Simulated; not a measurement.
All numbers below come from DFT PBE, scalar-relativistic, plane waves, PAW. Settings: cutoff 420 eV, Γ-centred meshes spaced at most about 0.3 Å⁻¹, and about 0.25 Å⁻¹ or finer for metals (2π included), Gaussian smearing. No spin polarisation.

Temperature and zero-point effects are left out.

Compare these two cells of Zn₃CdO, each relaxed at this level.

A.

```xyz
5
Lattice="4.9937 0.0000 0.0000 -2.4968 4.3247 0.0000 0.0000 0.0000 4.4821" Properties=species:S:1:pos:R:3 pbc="T T T"
Zn    2.4968    0.0000    2.2411
Zn   -1.2484    2.1623    2.2411
Zn    1.2484    2.1623    2.2411
Cd    0.0000    0.0000    0.0000
O     0.0000    0.0000    2.2411
```

B.

```xyz
5
Lattice="4.3003 0.0000 0.0000 0.0000 4.3003 0.0000 0.0000 0.0000 4.3003" Properties=species:S:1:pos:R:3 pbc="T T T"
Zn    2.1502    0.0000    2.1502
Zn    2.1502    2.1502    0.0000
Zn    0.0000    2.1502    2.1502
Cd    0.0000    0.0000    0.0000
O     2.1502    2.1502    2.1502
```

Problem. Which would you expect to be lower, and how large is the difference?

Solution. B is lower, by 129 meV/atom. A has space group P6/mmm (No. 191), 19.4 Å³/atom and no gap on its mesh; B has the antiperovskite type, space group Pm-3m (No. 221), 15.9 Å³/atom and no gap. Counting Cd or Zn atoms around O (for each partner element, those within 1.25 times its shortest distance or 1.15 times the sum of covalent radii, where it is the nearest in units of that sum or under 1.3), A has O 2 and B has O 6. The denser one is the lower, and pressure would at first widen the difference. In A, Zn has 2 O at 2.50 Å and 4 Zn at 2.50 Å; Cd has 2 O at 2.24 Å; around O lie 2 Cd at 2.24 Å and 6 Zn at 2.50 Å. In B, Zn has 2 O at 2.15 Å, 4 Cd at 3.04 Å and 8 Zn at 3.04 Å; around Cd lie 12 Zn at 3.04 Å; O has 6 Zn at 2.15 Å. Both come from invented guesses. The lowest form computed isn't among them: it has space group R3m (No. 160), 16.3 Å³/atom and lies 234 meV/atom below the best shown.

Cells relaxed within their symmetry can be saddle points. Some structure types and database cells were kept out of the candidates from the start, so a known form may be missing.
